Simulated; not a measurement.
Input

```yaml
crystal:
  lattice:
    - [0.0, 2.5695412674, 2.5695412674]
    - [2.5695412674, 0.0, 2.5695412674]
    - [2.5695412674, 2.5695412674, 0.0]
  atoms:
    - { symbol: Co, position: [0.125, 0.125, 0.125], spin: -1.791 }
    - { symbol: Co, position: [0.875, 0.875, 0.875], spin: -1.791 }
hamiltonian:
  xc: rpbe
  pseudopotentials:
    kind: paw
    paw:
      Co: "pseudopotentials/Co.paw"
basis:
  ecutwfc: 420
  fft_grid_basis: typed
kpoints:
  mp_grid: { grid: [17, 17, 17], shift: [0, 0, 0] }
magnetization:
  spin_polarized: true
scf:
  occupations: { method: fermi_dirac, width: 0.05 }
```

Output

```
Engine: dft, x86_64-unknown-linux-gnu
Pseudopotentials: kind: paw
Pseudopotential: Co, paw, valence charge 17, recommended cutoff 420 eV (normal) 
Functional definition: RPBE
  parameter kappa = 0.804
  parameter beta = 0.06672455060314922
  exchange = rpbe_x(kappa = kappa, mu = beta*pi^2/3)
  correlation = pbe_c(beta = beta)
Crystal: 2 atoms, lattice volume = 33.931 Å³
Basis set: ecut = 420 eV, 645 PW (Γ)
Bands: 23, of which v1, the nominal top of the filled ones, is band 17 counted from 1 (16 counted from 0)
Symmetry: 48 space group operations
Space group: Fd-3m (ITA 227), of the structure as read, at distance tolerance 3.2e-5 Å
Magnetic group: BNS 227.128 (UNI 1630), of the structure as read, at distance tolerance 3.2e-5 Å
k-points: 165 of 4913
Non-local potential: Co, projectors of the file, l = 0: 3, l = 1: 2, l = 2: 3, l = 3: 1
PAW form: soft (Blöchl's): semilocal exchange-correlation on the pseudo side does not see the compensation charge
PAW frozen core: Co, regenerated for the run's functional, and the local potential with it (the file was generated under x = pbe(κ = 0.804, μ = 0.2195149727645171), c = pbe(β = 0.06672455060314922))
PAW one-centre angular grid: Co, 590 points (default); XC on 64 Gauss nodes
Initial density: superposition of atomic densities (chi_scale 0.1, normalization cell)
Starting moments: Σ|m| = 3.582 μB on 2 of 2 sites
Initial wavefunctions: pseudopotential atomic-orbital guess
Functional: x = rpbe, c = pbe(β = 0.06672455060314922)
iter 1 solved again at ethr=7.11e-4 eV; its pass at ethr=3.10e-3 eV (dr2=2.42e-1 eV) is discarded
SCF iter   1: F=—  HF=-10257.609933 eV  |F-HF|=—  |Δ(HF+E_count)|=         —  Δρ=5.20e-2 (↑5.20e-2 ↓3.12e-2)  dr2=2.46e-1  dr2_m=4.71e-1  M=-3.706 μB ∫|m|=3.793 μB  β_m=0.30  ethr=7.11e-4  ⟨swp⟩=1.0  Hψ=39687  notcnv=0
Mixer restart at iter 1: flushing history
spin=Collinear: Kerker preconditioning applied to the charge; magnetization (m = ρ↑ − ρ↓) channel mixes plain (no charge-response kernel on spin).
SCF iter   2: F=—  HF=-10258.192261 eV  |F-HF|=—  |Δ(HF+E_count)|=   5.82e-1  Δρ=3.43e-2 (↑2.85e-2 ↓3.43e-2)  dr2=2.27e-1  dr2_m=2.54e-1  M=-3.667 μB ∫|m|=3.792 μB  β_m=0.63  ethr=7.11e-4  ⟨swp⟩=2.0  Hψ=8906  notcnv=0
SCF iter   3: F=—  HF=-10259.403716 eV  |F-HF|=—  |Δ(HF+E_count)|=    1.21e0  Δρ=1.29e-2 (↑1.05e-2 ↓1.29e-2)  dr2=1.63e-1  dr2_m=1.80e-2  M=-3.578 μB ∫|m|=3.775 μB  β_m=0.82  ethr=6.67e-4  ⟨swp⟩=2.5  Hψ=13004  notcnv=0
SCF iter   4: F=—  HF=-10259.629892 eV  |F-HF|=—  |Δ(HF+E_count)|=   2.26e-1  Δρ=1.49e-2 (↑1.26e-2 ↓1.49e-2)  dr2=2.32e-1  dr2_m=1.02e-3  M=-3.506 μB ∫|m|=3.758 μB  β_m=0.82  ethr=4.80e-4  ⟨swp⟩=2.5  Hψ=13096  notcnv=0  defer=135
SCF iter   5: F=—  HF=-10259.613776 eV  |F-HF|=—  |Δ(HF+E_count)|=   1.61e-2  Δρ=5.64e-3 (↑5.64e-3 ↓2.18e-3)  dr2=9.11e-3  dr2_m=1.84e-3  M=-3.508 μB ∫|m|=3.774 μB  β_m=0.91  ethr=4.80e-4  ⟨swp⟩=2.5  Hψ=12618  notcnv=0  defer=135
SCF iter   6: F=—  HF=-10259.613112 eV  |F-HF|=—  |Δ(HF+E_count)|=   6.64e-4  Δρ=3.06e-3 (↑2.78e-3 ↓3.06e-3)  dr2=6.33e-3  dr2_m=1.73e-5  M=-3.511 μB ∫|m|=3.791 μB  β_m=0.96  ethr=2.68e-5  ⟨swp⟩=1.8  Hψ=11748  notcnv=0  defer=139
SCF iter   7: F=—  HF=-10259.613778 eV  |F-HF|=—  |Δ(HF+E_count)|=   6.66e-4  Δρ=6.57e-4 (↑6.57e-4 ↓1.95e-4)  dr2=1.56e-4  dr2_m=3.61e-5  M=-3.514 μB ∫|m|=3.793 μB  β_m=0.98  ethr=1.86e-5  ⟨swp⟩=2.0  Hψ=12359  notcnv=0  defer=141
SCF iter   8: F=—  HF=-10259.613814 eV  |F-HF|=—  |Δ(HF+E_count)|=   3.58e-5  Δρ=1.54e-4 (↑1.54e-4 ↓1.02e-4)  dr2=1.49e-5  dr2_m=3.10e-7  M=-3.514 μB ∫|m|=3.793 μB  β_m=0.99  ethr=4.59e-7  ⟨swp⟩=2.3  Hψ=11465  notcnv=0  defer=141
SCF iter   9: F=—  HF=-10259.613819 eV  |F-HF|=—  |Δ(HF+E_count)|=   5.18e-6  Δρ=5.22e-5 (↑5.22e-5 ↓3.10e-5)  dr2=1.20e-6  dr2_m=4.24e-8  M=-3.514 μB ∫|m|=3.793 μB  β_m=0.99  ethr=4.38e-8  ⟨swp⟩=2.0  Hψ=10513  notcnv=0  defer=141
SCF iter  10: F=—  HF=-10259.613819 eV  |F-HF|=—  |Δ(HF+E_count)|=   8.87e-8  Δρ=4.05e-6 (↑3.85e-6 ↓4.05e-6)  dr2=1.02e-8  dr2_m=4.71e-11  M=-3.514 μB ∫|m|=3.793 μB  β_m=1.00  ethr=3.53e-9  ⟨swp⟩=2.0  Hψ=10295  notcnv=0  defer=141
SCF iter  11: F=-10259.613819 eV  HF=-10259.613819 eV  |F-HF|=7.11e-10  |Δ(HF+E_count)|=   1.87e-8  Δρ=8.16e-7 (↑8.16e-7 ↓5.44e-7)  dr2=2.60e-10  dr2_m=4.94e-11  M=-3.514 μB ∫|m|=3.793 μB  ethr=2.99e-11  ⟨swp⟩=1.1  Hψ=20908  notcnv=0
SCF 1 converged in 11 iterations: F = -10259.613819 eV  dr2 = 2.60e-10
SCF converged after 11 iterations
Magnetization: -3.5137 μB (15.2431 up, 18.7569 down)
Absolute magnetization: 3.7945 μB (∫|ρ↑−ρ↓|, with the PAW one-centre terms)
Spin contamination: 0.0804 ħ² per cell (⟨S²⟩ above its minimum at these occupations)
Per-site moments (μB) at R_I (Å): [(-1.7896514549224167, 0.9179313056268559), (-1.7896514549224154, 0.9179313056268559)]
Free energy (F): -10259.613819 eV
Harris-Foulkes:  -10259.613819 eV  (|F-HF|=7.11e-10)
Internal energy: -10259.597427 eV  (E = F + TS)
E sigma→0 (E₀):  -10259.605623 eV
Entropy (-TS):   -0.016392 eV (-8.196 meV/atom)
Fermi energy:    10.501700 eV
--- Per-component energies (eV) ---
  E_band       = -758.340135
  E_kinetic    = 905.754226
  E_local      = -7529.408143  (includes V_loc(G=0)·N_el)
  E_nonlocal   = 916.425224
  E_hartree    = 3172.743827
  E_xc         = -314.360988
  E_vxc        = -404.516178  (∫ρ·V_xc dr)
  E_paw        = -3048.567985  (= ΣΔE_a)
  E_vpaw       = -992.083901  (= ΣTr[D̂ρ^β])
  E_aug_tail   = 0.000277  (compensation charges beyond the density's cutoff)
  E_ewald      = -4362.091224
  E_core_change = -0.092639  (= ΣΔE_core)
  E_smearing   = -0.016392  (= −TS)
  E_closure    = -0.000000  (closes the sum)
  Σ components = -10259.613819   (vs F -10259.613819, Δ=0.00e0)
```

Cost: the run behind this (2 atoms in its input) took 15 s on 2 threads of Intel Xeon Platinum 8175M (Skylake/Cascade Lake). The host was shared with other jobs. The program was a development build.
